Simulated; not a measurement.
**Two states of CrCuO₂**

```yaml
crystal:
  lattice:
    - [3.07224, 0.00000, 0.00000]
    - [-3.07224, 5.32129, 0.00000]
    - [0.00000, -1.77376, 5.71654]
  atoms:
    - { symbol: Cr, position: [0.50000, 0.00000, 0.50000] }
    - { symbol: Cr, position: [0.50000, 0.50000, 0.50000] }
    - { symbol: Cu, position: [0.00000, 0.00000, 0.00000] }
    - { symbol: Cu, position: [0.00000, 0.50000, 0.00000] }
    - { symbol: O, position: [0.11100, 0.11100, 0.33300] }
    - { symbol: O, position: [0.11100, 0.61100, 0.33300] }
    - { symbol: O, position: [0.88900, 0.38900, 0.66700] }
    - { symbol: O, position: [0.88900, 0.88900, 0.66700] }
```

Single point with r2SCAN. Cutoff 500 eV, PAW datasets, 8×4×3 Γ-centred k mesh, fermi-dirac filling (width 0.1 eV).

State A: Cr1 up, Cr2 down (collinear spin). State B: Cr1 up, Cr2 up (collinear spin).

Question: Which state is lower, and how do they differ?

Answer: State B is lower by 2.8 meV an atom at zero smearing.

| state | free energy (meV/atom) | largest moment in a small sphere (μB) | net moment (μB/cell) | gap on mesh (eV) | pressure (GPa) | largest force (eV/Å) |
| --- | --- | --- | --- | --- | --- | --- |
| A | 2.8 | 2.46 | 0.00 | 2.08 | -9.3 | 0.95 |
| B | 0.0 | 2.49 | 6.00 | 1.76 | -9.2 | 0.89 |

Origin: a known structure type with other elements, at an estimated volume, so it need not be a known compound. Caveats: an odd or shifted mesh can miss the band edges, so this level's true gap may be smaller.

Of two timed runs behind this (inputs of 8 atoms), the shorter took 4.7 min of wall time and the longer 5.6 min, on one thread (processor not recorded). The program was a development build.
